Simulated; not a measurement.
Computed with DFT PBE, scalar-relativistic, plane waves, PAW. Settings: cutoff 420 eV, Γ-centred meshes spaced at most about 0.3 Å⁻¹ (2π included), Gaussian smearing. No spin polarisation.

Temperature and zero-point effects are left out.

Two forms of ZrH2Cl4 were relaxed alike.

1.

```yaml
crystal:
  lattice:
    - [9.36730, 0.00000, 0.00000]
    - [0.00000, 8.27081, 0.00000]
    - [-1.05798, 0.00000, 6.26650]
  atoms:
    - { symbol: Zr, position: [0.00000, 0.14957, 0.25000] }
    - { symbol: Zr, position: [0.00000, 0.85043, 0.75000] }
    - { symbol: H, position: [0.52819, 0.13201, 0.79946] }
    - { symbol: H, position: [0.47181, 0.13201, 0.70054] }
    - { symbol: H, position: [0.47181, 0.86799, 0.20054] }
    - { symbol: H, position: [0.52819, 0.86799, 0.29946] }
    - { symbol: Cl, position: [0.83140, 0.33109, 0.07131] }
    - { symbol: Cl, position: [0.16859, 0.33109, 0.42869] }
    - { symbol: Cl, position: [0.85162, 0.09624, 0.53742] }
    - { symbol: Cl, position: [0.14838, 0.09624, 0.96258] }
    - { symbol: Cl, position: [0.16859, 0.66890, 0.92869] }
    - { symbol: Cl, position: [0.83140, 0.66890, 0.57131] }
    - { symbol: Cl, position: [0.14838, 0.90376, 0.46258] }
    - { symbol: Cl, position: [0.85162, 0.90376, 0.03742] }
```

2.

```yaml
crystal:
  lattice:
    - [-2.61509, 2.61509, 6.66679]
    - [2.61509, -2.61509, 6.66679]
    - [2.61509, 2.61509, -6.66679]
  atoms:
    - { symbol: Zr, position: [0.00000, 0.00000, 0.00000] }
    - { symbol: H, position: [0.47217, 0.47217, 0.00000] }
    - { symbol: H, position: [0.52783, 0.52783, 0.00000] }
    - { symbol: Cl, position: [0.17727, 0.17727, 0.00000] }
    - { symbol: Cl, position: [0.82273, 0.82273, 0.00000] }
    - { symbol: Cl, position: [0.50000, 0.00000, 0.50000] }
    - { symbol: Cl, position: [0.00000, 0.50000, 0.50000] }
```

**Question.** Which would you expect to be lower, and how large is the difference?

**Answer.** Cell 1 is lower, by 186 meV/atom. Cell 1 has space group P2/c (No. 13), 34.7 Å³/atom and a gap of 3.77 eV on its mesh; cell 2 has space group I4/mmm (No. 139), 26.1 Å³/atom and a gap of 1.93 eV. Counting Cl or H atoms around Zr (for each partner element, those within 1.25 times its shortest distance or 1.15 times the sum of covalent radii, where it is the nearest in units of that sum or under 1.3), cell 1 and cell 2 both have Zr 6. Cell 1 and cell 2 both hold H–H pairs as short as in free H₂ molecules. Both come from invented guesses.

Weakly bound directions are ill-defined at this level, which has no dispersion term (P2/c, I4/mmm), and this can change margins and order among such cells. Kohn–Sham gaps at this level usually fall short of measured ones. With hydrogen, zero-point motion can shift such differences by 10 meV/atom or more. Cells relaxed within their symmetry can be saddle points.
